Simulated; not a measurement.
The cell is Ga2SbN, ordered on the zincblende lattice (Cm) with 8 atoms a cell; cell and atoms were relaxed with r2SCAN. It is monoclinic, Cm (No. 8); conventional cell a = 12.231 Å, b = 3.681 Å, c = 6.709 Å, β = 99.9°, 18.59 Å³ an atom. N has 4 Ga at 1.99–2.09 Å; Sb has 4 Ga at 2.57–2.70 Å; N has 4 Ga at 1.95–2.12 Å; Sb has 4 Ga at 2.59–2.65 Å; Ga has 2 N at 2.09 Å and 2 Sb at 2.60–2.70 Å; Ga has 2 N at 2.01–2.02 Å and 2 Sb at 2.61 Å; Ga has 3 N at 1.99–2.12 Å and 1 Sb at 2.65 Å; Ga has 1 N at 1.95 Å and 3 Sb at 2.57–2.59 Å.

The questions ask for values computed with a plane-wave code on this geometry. The calculation is non-magnetic, and the structure need not be a phase that has been made.

Problem. What gap does PBE give, and where are the band edges?

Solution. With PBE the bands overlap by 0.75 eV (counted from 1, band 46 peaks at M₂–D (0.10 of the way from M₂) and band 47 bottoms out at Y₂): no gap.

Problem. How does the gap change from PBE to PBE+SOC (8×8×4)?

Solution. With PBE+SOC the bands overlap by 0.64 eV (counted from 1, band 92 peaks at M₂–D (0.10 of the way from M₂) and band 93 bottoms out at Y₂): no gap.

Problem. What does r2SCAN give for the gap (8×8×4 mesh)?

Solution. With r2SCAN the bands overlap by 0.76 eV (counted from 1, band 46 peaks at M₂–D (0.10 of the way from M₂) and band 47 bottoms out at Y₂): no gap.

Problem. What do these levels agree on?

Solution. No level opens a gap, but no hybrid is among them, and semilocal functionals can close a real gap.

Only the levels marked +SOC include spin-orbit coupling.

Where bands overlap the cell is a metal at that level, and these k meshes limit energies, forces and stress.

Where an edge lies off the special points, it is a point of the mesh or the k point where a search put PBE's edge or least direct gap, reused for the other functionals, whose own edges may lie a little apart; PBE's own value is read along its path and can be a few hundredths of an eV high.

Run times: 5 timed runs behind this (inputs of 8 atoms) needed 35 s to 3.6 min of wall time each (median 2.2 min), on 4 threads of Arm Neoverse V1. Of these: PBE band structure, 35 s; r2SCAN single point, 54 s; PBE relaxation, 2.2 min; r2SCAN relaxation, 2.3 min. Launch command: `dft run input.yaml --threads 4 --pin off --max-ram 6451MiB --backend cpu --events-out ev --progress --plain --runs-dir out`. Each time covers all that its run computed. The hosts were shared, so the times are rough. The program was a development build.
